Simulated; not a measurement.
TlBS$_{3}$ single point

Input file of the program:

```yaml
crystal:
  lattice:
    - [-2.749688, 0.0, 6.210886]
    - [5.956817, 0.0, 0.0]
    - [1.603564, 5.84891, 3.105443]
  atoms:
    - { symbol: S, position: [0.07831, 0.09689, 0.86722] }
    - { symbol: S, position: [0.94553, 0.46411, 0.13278] }
    - { symbol: B, position: [0.7241, 0.8051, 0.0478] }
    - { symbol: B, position: [0.7719, 0.3529, 0.9522] }
    - { symbol: S, position: [0.51661, 0.96001, 0.10538] }
    - { symbol: S, position: [0.62199, 0.56539, 0.89462] }
    - { symbol: S, position: [0.69343, 0.57983, 0.33474] }
    - { symbol: S, position: [0.02817, 0.41457, 0.66526] }
    - { symbol: Tl, position: [0.11348, 0.0855, 0.35108] }
    - { symbol: Tl, position: [0.46456, 0.93658, 0.64892] }
  symmetry: { tolerance: 0.0003 }
kpoints:
  mp_grid: { grid: [5, 5, 5], shift: [0, 0, 0] }
  band_path:
    path:
      - [0.0, 0.0, 0.0]
      - [0.0, 0.0, 0.5]
      - [0.5, -0.5, 0.5]
      - [0.5, -0.5, 0.0]
      - [0.0, 0.0, 0.0]
      - [0.0, -0.5, 0.0]
      - [0.0, 0.0, 0.0]
      - [-0.5, 0.0, 0.0]
    npoints: 8
magnetization:
  spin_polarized: false
scf:
  occupations: { method: fermi_dirac }
  lower_state_search: "off"
  max_iter: 200
hamiltonian:
  pseudopotentials: { kind: paw }
  xc: pbe
basis:
  ecutwfc: 420
  fft_grid_basis: typed
output:
  forces: true
  stress: true
  eigenvalues: true
  populations: true
  elf: true
  write_potential: true
  volumetric_format: npy
  dos:
    e_range: [-12, 8]
    de: 0.05
    projected: { site_lists: { B: [B], S: [S], Tl: [Tl] } }
checkpoint:
  read: saved_state
```

The saved state is an earlier solution for the same cell, perhaps on another mesh. 

Parts of the output:

```
SCF iter   1: F=—  Δρ=2.97e-4  dr2=1.92e-4
SCF iter   2: F=—  Δρ=1.45e-4  dr2=3.78e-5
SCF iter   3: F=—  Δρ=3.97e-5  dr2=4.90e-6
SCF iter   4: F=—  Δρ=1.23e-5  dr2=4.50e-7
SCF iter   5: F=-28615.6459 eV  Δρ=3.79e-6  dr2=3.01e-8
Free energy (F): -28615.6459 eV
Harris-Foulkes:  -28615.6459 eV  (|F-HF|=5.51e-8)
Internal energy: -28615.6451 eV  (E = F + TS)
E sigma→0 (E₀):  -28615.6455 eV
Entropy (-TS):   -0.0008 eV (-0.081 meV/atom)
Fermi energy:    6.3142 eV
--- Per-component energies (eV) ---
  E_band       = -89.9326
  E_kinetic    = 1386.2939
  E_local      = -2919.9538  (includes V_loc(G=0)·N_el)
  E_nonlocal   = 830.1210
  E_hartree    = 1032.6187
  E_xc         = -1103.6420
  E_vxc        = -878.1140  (∫ρ·V_xc dr)
  E_paw        = -24082.4440  (= ΣΔE_a)
  E_vpaw       = -573.5168  (= ΣTr[D̂ρ^β])
  E_aug_tail   = 0.0000  (compensation charges beyond the density's cutoff)
  E_ewald      = -3758.6390
  E_smearing   = -0.0008  (= −TS)
--- Forces (eV/Å), atoms counted from 1 ---
  atom   1  S      1.0312    -0.2615    -1.3605
  atom   2  S      1.0312     0.2615    -1.3605
  atom   3  B     -0.1570     0.0127    -0.0731
  atom   4  B     -0.1570    -0.0127    -0.0731
  atom   5  S     -0.0963    -0.5822     1.0953
  atom   6  S     -0.0963     0.5822     1.0953
  atom   7  S     -0.7664    -1.6200     0.3541
  atom   8  S     -0.7664     1.6200     0.3541
  atom   9  Tl    -0.0115    -0.0327    -0.0158
  atom  10  Tl    -0.0115     0.0327    -0.0158
--- Stress (GPa, compression-positive) ---
       -4.9231       0.0000       1.7102
        0.0000      -2.9453       0.0000
        1.7102       0.0000      -2.6166
  P = ⅓ Tr σ = -3.4950 GPa (-34.950 kbar)
```

Origin: a known structure type with other elements, at an estimated volume, so it need not be a known compound. Caveats: atoms or cell far from equilibrium.

Time and hardware: the run behind this (10 atoms in its input) needed 32 s of wall time on one thread (processor not recorded). The program was a development build.
